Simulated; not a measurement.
Set up this calculation, as the native input.

```yaml
Task: single point
Functional: PBEsol
Potentials_or_basis: built-in PAW
Cutoff: "420 eV (not typed: the program's choice for these potentials)"
k_mesh: 8 × 8 × 2
Occupations: fermi-dirac, width 0.05 eV
Spin: non-collinear spin, random start
Starting_moments: "[[1.478, -0.144, -0.209], [0.726, 0.07, 0.417], [-0.0, 0.0, -0.0], [-0.0, -0.0, 0.0], [0.0, -0.0, 0.0], [0.0, -0.0, -0.0]] μB"
```

CrF2:

```
Cr F
1.0
     3.03648    0.00000    0.00000
    -1.51824    2.62967    0.00000
     0.00000    0.00000    9.79695
Cr F
2 4
Direct
  0.00000 0.00000 0.00000
  0.00000 0.00000 0.50000
  0.33333 0.66667 0.12600
  0.33333 0.66667 0.62600
  0.66667 0.33333 0.37400
  0.66667 0.33333 0.87400
```

Measurements of this composition are mostly on another form, of space group No. 14.

The cell isn't the ideal one: another cell of the same crystal, with 6 atoms.

One way to write it, as run:

input.yaml

```yaml
crystal:
  lattice:
    - [3.03648264, 0.0, 0.0]
    - [-1.51824132, 2.62967111, 0.0]
    - [0.0, 0.0, 9.79695342]
  atoms:
    - { symbol: Cr, position: [0.0, 0.0, 0.0], spin: 1.5, spin_axis: [1.478, -0.144, -0.209] }
    - { symbol: Cr, position: [0.0, 0.0, 0.5], spin: 0.84, spin_axis: [0.726, 0.07, 0.417] }
    - { symbol: F, position: [0.3333333333, 0.6666666667, 0.126] }
    - { symbol: F, position: [0.3333333333, 0.6666666667, 0.626] }
    - { symbol: F, position: [0.6666666667, 0.3333333333, 0.374] }
    - { symbol: F, position: [0.6666666667, 0.3333333333, 0.874] }
hamiltonian:
  xc: pbesol
  pseudopotentials: { kind: paw }
magnetization:
  noncollinear: true
  spin_orbit: false
kpoints:
  mp_grid: { grid: [8, 8, 2] }
scf:
  occupations: { method: fermi_dirac, width: 0.05 }
output:
  forces: true
  stress: true
  eigenvalues: true
  write_density: true
  write_potential: true
  elf: true
  volumetric_format: npy
```

Potentials or basis: built-in PAW.

The run is started by

```console
$ dft run input.yaml --threads 2 --pin off --max-ram 5632MiB --backend cpu --events-out ev --progress --plain --runs-dir out
```

Results of the run:

```json
{
 "Pressure": "-3.2 GPa",
 "Largest force": "1.306 eV/Å",
 "Band gap on the k mesh": "none (metal or under the smearing width)",
 "Net moment": "8.00 μB per cell",
 "Absolute moment": "8.00 μB per cell"
}
```

Caveat: the pressure holds a Pulay correction of +0.7 GPa for the finite cutoff; semilocal functionals often make such compounds metallic where correlation or magnetic order opens a gap, which also shifts bond lengths; the PAW data sets come from PBE, with cores solved anew for the run's functional, which leaves a small shift of forces and pressure; forces of over 1 eV/Å show positions far from the minimum, so gaps and moduli don't describe the material at rest; the starting moments weren't kept.

Run time: 3.3 min on 2 threads of Arm Neoverse V1, with other jobs on the host, peak memory 0.89 GiB.
